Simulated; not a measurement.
# TaN/SiC/TaN: conductance against the thickness of the layer, part 2 of 6

Aim: the conductance of TaN/SiC/TaN junctions as the barrier thickens. Both electrodes are TaN rock salt(111); the barrier is SiC wurtzite(0001) (whole bilayers). In the first transport cell, after relaxation, the nearest pair of electrode and barrier is Ta–C at 2.16 Å, along the normal, at the lower face and Ta–C at 2.63 Å, along the normal, at the upper one. All share a net of side 3.125 Å, which strains the lower electrode by +0.0 % and the barrier by +1.1 %, against typed lattice constants near PBE's. The first steps treat the bulk electrodes alone.

PBE DFT, plane waves, PAW files (the session's first sound run).

So far: The starting structure; Layer spacing of the electrode.

### Step 3. Relaxation

System of this step: TaN/SiC/TaN. The cell holds 16 atoms: 4 N, 4 Ta, 4 C and 4 Si. Cell: a = 3.125 Å, b = 3.125 Å, c = 36.549 Å, α = 90.0°, β = 90.0°, γ = 120.0°. Vacuum lies along c.

Tunnelling depends exponentially on distance, so the interfaces are relaxed first. A short slab in vacuum serves: only the barrier and the layers next to it are taken over, and later cells can add or drop layers in the barrier's middle. The dipole correction removes the field that unlike faces would set up across the vacuum.

input.yaml reads:

```yaml
crystal:
  lattice:
    - [3.125, 0.0, 0.0]
    - [-1.5625, 2.7063293868, 0.0]
    - [0.0, 0.0, 36.54883497]
  atoms:
    - { symbol: "N", position: [0.0, 0.0, 0.2188852259] }
    - { symbol: Ta, position: [0.33333333, 0.66666667, 0.2537991111] }
    - { symbol: "N", position: [0.66666667, 0.33333333, 0.2887129962] }
    - { symbol: Ta, position: [0.0, 0.0, 0.3236268813] }
    - { symbol: C, position: [0.0, 0.0, 0.392302121] }
    - { symbol: Si, position: [0.33333333, 0.66666667, 0.4092292137] }
    - { symbol: C, position: [0.33333333, 0.66666667, 0.4611114411] }
    - { symbol: Si, position: [0.0, 0.0, 0.4780385338] }
    - { symbol: C, position: [0.0, 0.0, 0.5299207612] }
    - { symbol: Si, position: [0.33333333, 0.66666667, 0.546847854] }
    - { symbol: C, position: [0.33333333, 0.66666667, 0.5987300813] }
    - { symbol: Si, position: [0.0, 0.0, 0.6156571741] }
    - { symbol: Ta, position: [0.33333333, 0.66666667, 0.6763731187] }
    - { symbol: "N", position: [0.66666667, 0.33333333, 0.7112870038] }
    - { symbol: Ta, position: [0.0, 0.0, 0.7462008889] }
    - { symbol: "N", position: [0.33333333, 0.66666667, 0.7811147741] }
kpoints:
  mp_grid: { grid: [8, 8, 1] }
scf:
  occupations: { method: fermi_dirac, width: 0.1 }
  max_iter: 150
hamiltonian:
  xc: pbe
efield:
  axis: 3
  dipole_correction: true
relax:
  f_tol: 0.04
  max_steps: 60
output:
  forces: true
```

Run with:

```
$ dft run input.yaml --threads 4 --pin off --max-ram 12288MiB --backend cpu --events-out ev --progress --plain --runs-dir out
```

Numbers of over 12 decimals in the logs are rounded to 6 here.

The program printed:

```text
[...]
Crystal: 16 atoms, lattice volume = 309.104 Å³
Basis set: ecut = 420 eV, 5991 PW (Γ), exchange–correlation on 48×48×500 points (8 copies of the dense FFT grid, shifted against one another)
Bands: 68, of which v1, the nominal top of the filled ones, is band 52 counted from 1 (51 counted from 0)
Symmetry: 6 space group operations
[...]
k-points: 10 of 64 (time reversal used)
[...]
SCF iter   1: F=—  HF=-44815.938257 eV  |F-HF|=—  |Δ(HF+E_count)|=         —  Δρ=9.13e-3  dr2=1.12e1  ethr=1.77e-3  p=0.028 e·Å  D=1.66e-2 V/Å  ΔV_dip=-0.61 eV  dr2_dipole=4.77e0  V_vac-E_F(+/−)=6.62/7.23 eV  ⟨swp⟩=9.0  Hψ=3849  notcnv=0  defer=10
efield: sawtooth ramp at fractional position 0.9500 (placed from the atoms, in the widest stretch of the axis that holds none; the zero of the levels goes with the place), width 0.1000; the density the first Hamiltonian is built on has a dipole p = 0.028 e·Å; the dipole correction subtracts the counter field D = 1.66e-2 V/Å, which shifts the + side's vacuum level by -0.61 eV against the − side's; the planar-averaged density in the ramp window peaks in size at 6.9e-5 e/Å³
[...]
SCF iter   2: F=—  HF=-44815.805155 eV  |F-HF|=—  |Δ(HF+E_count)|=   1.33e-1  Δρ=7.12e-3  dr2=2.14e0  ethr=1.77e-3  p=0.012 e·Å  D=6.88e-3 V/Å  ΔV_dip=-0.25 eV  dr2_dipole=7.16e-1  V_vac-E_F(+/−)=7.51/7.76 eV  ⟨swp⟩=3.2  Hψ=1016  notcnv=0  defer=26
[...]
SCF iter   7: F=-44815.749880 eV  HF=-44815.749901 eV  |F-HF|=2.05e-5  |Δ(HF+E_count)|=   1.03e-6  Δρ=4.39e-5  dr2=1.99e-5  ethr=3.85e-8  p=0.016 e·Å  D=9.30e-3 V/Å  ΔV_dip=-0.34 eV  dr2_dipole=4.48e-6  V_vac-E_F(+/−)=7.29/7.63 eV  ⟨swp⟩=4.2  Hψ=2951  notcnv=0
SCF 1 converged in 7 iterations: F = -44815.749880 eV  dr2 = 1.99e-5
[...]
relax step   1: F+E_penalty+E_count = -44815.74988025 eV  Δ(F+E_penalty+E_count) = +0.000e0 eV  max|allowed force component| = 5.138e0 eV/Å  Δτ_max = 0.0000 Å  (7 SCF iters, dr2 threshold 4.00e-5 eV, accepted)
[...]
SCF iter   1: F=—  HF=-44818.418761 eV  |F-HF|=—  |Δ(HF+E_count)|=         —  Δρ=1.92e-2  dr2=2.67e0  ethr=2.59e-3  p=0.016 e·Å  D=9.30e-3 V/Å  ΔV_dip=-0.34 eV  dr2_dipole=6.19e-2  V_vac-E_F(+/−)=7.13/7.47 eV  ⟨swp⟩=1.6  Hψ=2835  notcnv=0  defer=15
efield: sawtooth ramp at fractional position 0.9500 (handed on by an earlier solve), width 0.1000; the density the first Hamiltonian is built on has a dipole p = 0.016 e·Å; the dipole correction subtracts the counter field D = 9.30e-3 V/Å, which shifts the + side's vacuum level by -0.34 eV against the − side's; the planar-averaged density in the ramp window peaks in size at 8.5e-6 e/Å³
[...]
SCF iter   2: F=—  HF=-44818.411917 eV  |F-HF|=—  |Δ(HF+E_count)|=   6.84e-3  Δρ=2.07e-2  dr2=4.75e0  ethr=2.57e-3  p=-0.010 e·Å  D=-5.87e-3 V/Å  ΔV_dip=0.21 eV  dr2_dipole=2.15e0  V_vac-E_F(+/−)=4.89/4.68 eV  ⟨swp⟩=4.7  Hψ=1531  notcnv=0  defer=15  recentre
[...]
SCF iter   8: F=-44817.972310 eV  HF=-44817.972319 eV  |F-HF|=8.52e-6  |Δ(HF+E_count)|=   9.22e-7  Δρ=1.28e-5  dr2=6.31e-6  ethr=9.62e-8  p=0.012 e·Å  D=6.85e-3 V/Å  ΔV_dip=-0.25 eV  dr2_dipole=3.16e-6  V_vac-E_F(+/−)=5.66/5.91 eV  ⟨swp⟩=3.9  Hψ=2405  notcnv=0
SCF 2 converged in 8 iterations: F = -44817.972310 eV  dr2 = 6.31e-6
[...]
relax step   2: F+E_penalty+E_count = -44817.97231019 eV  Δ(F+E_penalty+E_count) = -2.222e0 eV  max|allowed force component| = 1.365e0 eV/Å  Δτ_max = 0.1945 Å  (8 SCF iters, dr2 threshold 1.00e-4 eV, accepted)
[...]
SCF iter   7: F=-44818.333337 eV  HF=-44818.333345 eV  |F-HF|=8.27e-6  |Δ(HF+E_count)|=   1.81e-5  Δρ=3.49e-5  dr2=1.03e-5  ethr=9.62e-8  p=0.013 e·Å  D=7.49e-3 V/Å  ΔV_dip=-0.27 eV  dr2_dipole=1.46e-7  V_vac-E_F(+/−)=5.29/5.57 eV  ⟨swp⟩=3.0  Hψ=2644  notcnv=0
SCF 3 converged in 7 iterations: F = -44818.333337 eV  dr2 = 1.03e-5
relax step   3: F+E_penalty+E_count = -44818.33333683 eV  Δ(F+E_penalty+E_count) = -3.610e-1 eV  max|allowed force component| = 4.067e-1 eV/Å  Δτ_max = 0.1945 Å  (7 SCF iters, dr2 threshold 1.00e-4 eV, accepted)
[...]
relax step   4: F+E_penalty+E_count = -44818.42054103 eV  Δ(F+E_penalty+E_count) = -8.720e-2 eV  max|allowed force component| = 4.612e-1 eV/Å  Δτ_max = 0.1581 Å  (6 SCF iters, dr2 threshold 1.17e-5 eV, accepted)
[...]
relax step   5: F+E_penalty+E_count = -44818.43981742 eV  Δ(F+E_penalty+E_count) = -1.928e-2 eV  max|allowed force component| = 1.308e-1 eV/Å  Δτ_max = 0.0658 Å  (6 SCF iters, dr2 threshold 1.89e-5 eV, accepted)
[...]
relax step   6: F+E_penalty+E_count = -44818.44188375 eV  Δ(F+E_penalty+E_count) = -2.066e-3 eV  max|allowed force component| = 4.622e-2 eV/Å  Δτ_max = 0.0177 Å  (7 SCF iters, accepted)
SCF iter   1: F=—  HF=-44818.442532 eV  |F-HF|=—  |Δ(HF+E_count)|=         —  Δρ=2.76e-4  dr2=4.30e-3  ethr=4.95e-6  p=0.021 e·Å  D=1.22e-2 V/Å  ΔV_dip=-0.44 eV  dr2_dipole=3.45e-3  V_vac-E_F(+/−)=5.23/5.68 eV  ⟨swp⟩=2.1  Hψ=1158  notcnv=0  defer=17
[...]
SCF iter   6: F=-44818.442097 eV  HF=-44818.442097 eV  |F-HF|=6.90e-9  |Δ(HF+E_count)|=   4.25e-8  Δρ=1.36e-6  dr2=3.07e-8  ethr=9.62e-11  p=0.021 e·Å  D=1.23e-2 V/Å  ΔV_dip=-0.45 eV  dr2_dipole=2.35e-9  V_vac-E_F(+/−)=5.23/5.68 eV  ⟨swp⟩=5.0  Hψ=2303  notcnv=0
SCF 7 converged in 6 iterations: F = -44818.442097 eV  dr2 = 3.07e-8
relax step   7: F+E_penalty+E_count = -44818.44209653 eV  Δ(F+E_penalty+E_count) = -2.128e-4 eV  max|allowed force component| = 9.443e-3 eV/Å  Δτ_max = 0.0030 Å  (6 SCF iters, accepted)
SCF converged after 6 iterations
Free energy (F): -44818.442097 eV
[...]
Internal energy: -44818.285837 eV  (E = F + TS)
E sigma→0 (E₀):  -44818.363967 eV
Entropy (-TS):   -0.156259 eV (-9.766 meV/atom)
Fermi energy:    6.260921 eV
Dipole field:    D = 0.012310 V/Å  (p = 0.021027 e·Å, saw-weighted, corrected)
Work function:   Φ+ = 5.2333 eV   Φ− = 5.6832 eV
Levels:          The Fermi level and band energies are counted from a zero that moves with the ramp; work functions are not
[...]
--- Forces (eV/Å), atoms counted from 1 ---
  atom   1  N      0.00000000    -0.00000000    -0.00062208
  atom   2  Ta     0.00000000    -0.00000000    -0.00471262
  atom   3  N     -0.00000000     0.00000000     0.00586061
  atom   4  Ta     0.00000000    -0.00000000     0.00176473
  atom   5  C     -0.00000000     0.00000000    -0.00507366
  atom   6  Si     0.00000000    -0.00000000     0.00466110
  atom   7  C      0.00000000    -0.00000000    -0.00141097
  atom   8  Si    -0.00000000     0.00000000     0.00241235
  atom   9  C     -0.00000000     0.00000000    -0.00541633
  atom  10  Si     0.00000000    -0.00000000     0.00901997
  atom  11  C      0.00000000    -0.00000000    -0.00944313
  atom  12  Si    -0.00000000     0.00000000     0.00698184
  atom  13  Ta    -0.00000000     0.00000000    -0.00283142
  atom  14  N      0.00000000    -0.00000000    -0.00350878
  atom  15  Ta    -0.00000000     0.00000000     0.00282831
  atom  16  N     -0.00000000     0.00000000    -0.00051340
  max |Σ_I F_I| component: 3.47e-6 eV/Å
--- Relaxed structure (7 steps of the walk, 7 accepted, 0 SCFs on fresh bases) ---
  F+E_penalty+E_count = -44818.44209653 eV   max|allowed force component| = 9.443e-3 eV/Å
  atoms:
    - { symbol: N, position: [1.3890266528455245e-17, -1.08420219316437e-17, 0.234946] }
    - { symbol: Ta, position: [0.333333, 0.666667, 0.259902] }
    - { symbol: N, position: [0.666667, 0.333333, 0.296413] }
    - { symbol: Ta, position: [1.0880334134786344e-17, -1.0842021931649808e-17, 0.332733] }
    - { symbol: C, position: [6.7493782920301515e-18, -1.0842021931650267e-17, 0.391864] }
    - { symbol: Si, position: [0.333333, 0.666667, 0.406451] }
    - { symbol: C, position: [0.333333, 0.666667, 0.460381] }
    - { symbol: Si, position: [5.99627869730105e-18, -1.0842021931650262e-17, 0.475861] }
    - { symbol: C, position: [6.747347310212055e-18, -1.0842021931650271e-17, 0.529478] }
    - { symbol: Si, position: [0.333333, 0.666667, 0.544956] }
    - { symbol: C, position: [0.333333, 0.666667, 0.598460] }
    - { symbol: Si, position: [6.479690661488055e-18, -1.0842021931650315e-17, 0.614596] }
    - { symbol: Ta, position: [0.333333, 0.666667, 0.670543] }
    - { symbol: N, position: [0.666667, 0.333333, 0.705264] }
    - { symbol: Ta, position: [5.4252188148058285e-18, -1.084202193165302e-17, 0.742704] }
    - { symbol: N, position: [0.333333, 0.666667, 0.767284] }
```

Elapsed: 33 s, on 4 threads of Arm Neoverse V1, shared host; peak memory 0.82 GiB.

Relaxation path:

| step | energy less that of the first step (eV) | largest force component (eV/Å) |
| --- | --- | --- |
| 1 | 0.0000 | 5.1384 |
| 2 | -2.2224 | 1.3654 |
| 3 | -2.5835 | 0.4067 |
| 4 | -2.6707 | 0.4612 |
| 5 | -2.6899 | 0.1308 |
| 6 | -2.6920 | 0.0462 |
| 7 | -2.6922 | 0.0094 |

The run keeps the 6 symmetry operations that it works with, so distortions that break them were not tested.

The atoms that moved most (Å):

| atom | dx | dy | dz | length |
| --- | --- | --- | --- | --- |
| N1 | 0.000 | 0.000 | 0.587 | 0.587 |
| N16 | 0.000 | 0.000 | -0.506 | 0.506 |
| Ta4 | 0.000 | 0.000 | 0.333 | 0.333 |
| N3 | 0.000 | 0.000 | 0.281 | 0.281 |
| Ta2 | 0.000 | 0.000 | 0.223 | 0.223 |
| N14 | 0.000 | 0.000 | -0.220 | 0.220 |
| Ta13 | 0.000 | 0.000 | -0.213 | 0.213 |
| Ta15 | 0.000 | 0.000 | -0.128 | 0.128 |

Numbers from this step:

| Item | Value |
| --- | --- |
| free energy | -44818.4421 eV |
| Fermi energy | 6.261 eV |
| work function, upper face | 5.233 eV |
| work function, lower face | 5.683 eV |
| dipole moment | 0.02103 e·Å |
| dipole field | 0.01231 V/Å |

The largest force component on a free atom ends at 0.0094 eV/Å. The work functions of the outer faces are 5.68 and 5.23 eV.

[end of part 2 of 6]

[Logs are printed without paths, hosts, clocks, repeated set-up lines and the standing remarks that a program may print on its own settings, such as how far it seeks lower states.]

[Hosts, paths, dates, database ids (printed as entryN), source tags and the programs' standing remarks are cut or masked in the printed files.]
